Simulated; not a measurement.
Level of theory: DFT PBE, scalar-relativistic, plane waves, PAW. All cells share a 420 eV cutoff and Γ-centred k meshes spaced at most about 0.3 Å⁻¹ (about 0.25 or finer for metals, 2π included). No spin polarisation.

These are static total energies at zero pressure.

Problem. Which of these relaxed structures of Ge5F is the lowest in energy?
1.

```xyz
6
Lattice="5.9618 0.0000 0.0000 0.0000 5.9618 0.0000 0.0000 0.0000 4.1235" Properties=species:S:1:pos:R:3 pbc="T T T"
Ge    1.7373    0.0000    2.0617
Ge    4.2245    0.0000    2.0617
Ge    0.0000    4.2245    2.0617
Ge    0.0000    1.7373    2.0617
Ge    2.9809    2.9809    0.0000
F     2.9809    2.9809    2.0617
```

2.

```xyz
6
Lattice="4.6617 0.0000 0.0000 -2.3309 4.0372 0.0000 0.0000 0.0000 5.5238" Properties=species:S:1:pos:R:3 pbc="T T T"
Ge    0.0000    2.6915    1.3122
Ge    2.3309    1.3457    1.3122
Ge    2.3309    1.3457    4.2117
Ge    0.0000    2.6915    4.2117
Ge    0.0000    0.0000    2.7619
F     0.0000    0.0000    0.0000
```

3.

```xyz
6
Lattice="0.0000 3.8480 3.8480 3.8480 0.0000 3.8480 3.8480 3.8480 0.0000" Properties=species:S:1:pos:R:3 pbc="T T T"
Ge    5.7719    5.7719    5.7719
Ge    4.8141    2.8818    4.8141
Ge    4.8141    4.8141    2.8818
Ge    2.8818    4.8141    4.8141
Ge    2.8818    2.8818    2.8818
F     0.0000    0.0000    0.0000
```

Solution. 2. The next of these, cell 3, lies 195 meV/atom higher. Forms: cell 2 P6/mmm; cell 3 F-43m; cell 1 P4/mmm. Counting Ge atoms around F (those within 1.25 times the shortest such distance or 1.15 times the sum of covalent radii; the shortest distance is added where it exceeds 1.18 times the sum of covalent radii): cell 2 has F 14 from 2.8 Å; cell 3 has F 16 from 3.2 Å; cell 1 has F 2. Cell 2 holds Ge–Ge nets (shortest 2.62 Å); cell 1 holds Ge–Ge nets (shortest 2.46 Å) (bonds between like non-metal atoms; other contacts aren't counted). All come from invented guesses.

Weakly bound directions are ill-defined at this level, which has no dispersion term (P4/mmm), and this can change margins and order among such cells. Cells relaxed within their symmetry can be saddle points. Some candidate types were left out of the draw beforehand, so a known form may be missing.
